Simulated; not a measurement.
**Ag₃Sb, a cell with a point defect**

```xyz
8
Lattice="6.0919 0.1207 -0.0550 0.0977 4.9523 -0.0775 -0.0481 -0.0837 5.2558" Properties=species:S:1:pos:R:3 pbc="T T T"
Ag    1.6054    4.7826    4.3261
Ag    4.4241    4.9468    4.4013
Ag    4.5235    2.5194    0.8874
Ag    1.4332    2.5755    0.7966
Ag    5.9422    4.8516    1.6134
Sb    3.2617    2.3196    3.4309
Sb    0.0843    2.3142    3.1857
Ag    3.0445    4.8640    1.5051
```

Level: r2SCAN, no spin polarisation; 500 eV; 3×4×4 Γ-centred mesh; fermi-dirac occupations (width 0.1 eV); the program, fixed geometry.

Formation energy: 0.16 eV an atom against the elements' usual phases (free molecules for gases, crystals otherwise, with no correction for O₂ or N₂), so at this geometry it isn't bound against them. Relaxing would lower it.
At the Fermi level: It is a metal, with about 2.4 states/eV a cell as the mean within 0.25 eV of the Fermi level, mostly Ag s (36 %), Sb p (32 %) and Ag d (12 %).
Contacts: Ag–Sb at 2.76 Å: least valence density 0.33 e/Å³ and ELF 0.34 there. Ag–Ag at 2.76 Å: least valence density 0.27 e/Å³ and ELF 0.16 there. Sb–Sb at 2.93 Å: least valence density 0.30 e/Å³ and ELF 0.50 there. Both are smooth PAW fields, read partly inside the augmentation spheres.
Stress: The pressure is 2.3 GPa (compression positive), so with the atoms held at these fractions the cell would first expand; the forces are large, so a full relaxation may end otherwise. The principal stresses 1.1, 2.6, 3.4 GPa differ, so its shape would change too.
Forces: The largest is on Sb7: 1.14 eV/Å, components (0.60, -0.12, 0.96). It makes 119° with the line to a nearest neighbour, Ag4 at 2.76 Å.

Origin: a cell with a point defect, so it need not be a known compound. Caveats: the k mesh is coarse if the cell is a metal.

Run time: the run behind this (8 atoms in its input) took 93 s of wall time on 2 threads (processor not recorded). The program was a development build.
